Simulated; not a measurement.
Theory: DFT PBE, scalar-relativistic, plane waves, PAW. All cells share a 420 eV cutoff and Γ-centred k meshes spaced at most about 0.3 Å⁻¹ (about 0.25 or finer for metals, 2π included). No spin polarisation in the final relaxations.

All energies are static (0 K, no zero-point motion).

Compare these two cells of ZrBr, each relaxed at this level.

A.

```cif
data_structure
_symmetry_space_group_name_H-M 'Fm-3m'
_symmetry_Int_Tables_number 225
_cell_length_a 5.5818
_cell_length_b 5.5818
_cell_length_c 5.5818
_cell_angle_alpha 90.000
_cell_angle_beta 90.000
_cell_angle_gamma 90.000
_cell_volume 173.91
loop_
_atom_site_label
_atom_site_type_symbol
_atom_site_symmetry_multiplicity
_atom_site_Wyckoff_symbol
_atom_site_fract_x
_atom_site_fract_y
_atom_site_fract_z
_atom_site_occupancy
Zr1 Zr 4 b 0.50000 0.00000 0.00000 1
Br1 Br 4 a 0.00000 0.00000 0.00000 1
```

B.

```cif
data_structure
_symmetry_space_group_name_H-M 'Pm-3m'
_symmetry_Int_Tables_number 221
_cell_length_a 3.4408
_cell_length_b 3.4408
_cell_length_c 3.4408
_cell_angle_alpha 90.000
_cell_angle_beta 90.000
_cell_angle_gamma 90.000
_cell_volume 40.73
loop_
_atom_site_label
_atom_site_type_symbol
_atom_site_symmetry_multiplicity
_atom_site_Wyckoff_symbol
_atom_site_fract_x
_atom_site_fract_y
_atom_site_fract_z
_atom_site_occupancy
Zr1 Zr 1 b 0.50000 0.50000 0.50000 1
Br1 Br 1 a 0.00000 0.00000 0.00000 1
```

Question: Which would you expect to be lower, and how large is the difference?

Answer: B is lower, by 199 meV/atom. A has the rock salt type, space group Fm-3m (No. 225), 21.7 Å³/atom and no gap on its mesh; B has the caesium chloride type, space group Pm-3m (No. 221), 20.4 Å³/atom and no gap. Counting Br atoms around Zr (those within 1.25 times the shortest such distance or 1.15 times the sum of covalent radii), A has Zr 6 and B has Zr 8. The denser one is the lower, and pressure would at first widen the difference. Both come from invented guesses. A third cell relaxed alike, in P4/nmm, lies 0.66 eV/atom below the lower of the two. The part of the Crystallography Open Database at hand lists ZrBr in space group No. 166, which no cell shown has.

In Fm-3m, Pm-3m an odd number of electrons in the primitive cell allows no gap without spin; a larger cell or a magnetic state could open one. A magnetic state wasn't ruled out in cells without spin, among them Fm-3m, Pm-3m. Cells relaxed within their symmetry can be saddle points.

Timing: 3 of the runs behind this (PBE cell relaxation; inputs of 2 to 4 atoms) needed 6.2 s to 3.1 min of wall time each, on one thread of Intel Xeon 6975P-C (Granite Rapids) or Intel Xeon Platinum 8375C (Ice Lake). Launch command: `dft run input.yaml --threads 1 --pin off --max-ram 2048MiB --backend cpu --events-out ev --progress --plain --runs-dir out`. The hosts were shared with other jobs. The program was a development build.
